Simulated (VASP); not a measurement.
# SnS: single point with PBEsol

SnS:

```
Sn S
1.0
     0.00000    2.84000    2.84000
     2.84000    0.00000    2.84000
     2.84000    2.84000    0.00000
Sn S
1 1
Cartesian
  0.0000 0.0000 0.0000
  2.8400 2.8400 2.8400
```

Measurements of this composition are mostly on another form, of space group No. 62.

| Item | Value |
| --- | --- |
| Program | VASP 6.6.1 |
| Task | single point |
| Functional | PBEsol |
| Potentials or basis | VASP PAW PBE potentials, release 64 (Sn_d, S) |
| Cutoff | 520 eV |
| k mesh | 6 × 6 × 6 |
| Occupations | gaussian, width 0.05 eV |
| Spin | no spin polarisation |

The pressure is 1.6 GPa. The band gap on the k mesh is 1.04 eV, direct.

Levels at points of the mesh, in eV from the valence-band top:
```csv
k point,band 8,band 9,band 10,band 11,band 12,band 13
"(0.00, 0.00, 0.00)",-2.68,-2.68,-2.68,5.20,5.20,5.20
"(0.50, 0.00, 0.00)",-2.44,-2.44,0.00,1.04,1.48,1.48
"(0.50, 0.50, 0.00)",-5.76,-4.19,-4.19,2.80,5.92,5.92
```

Wall time 7.6 s on 1 thread of AMD EPYC 9R45 (Zen 5) (shared host), peak memory 0.14 GiB.

Caveat: the PAW data sets were made with another functional, which shifts forces and pressure a little; spin-orbit coupling is left out, which moves the levels of the heavy elements. A k mesh can miss the band edges.
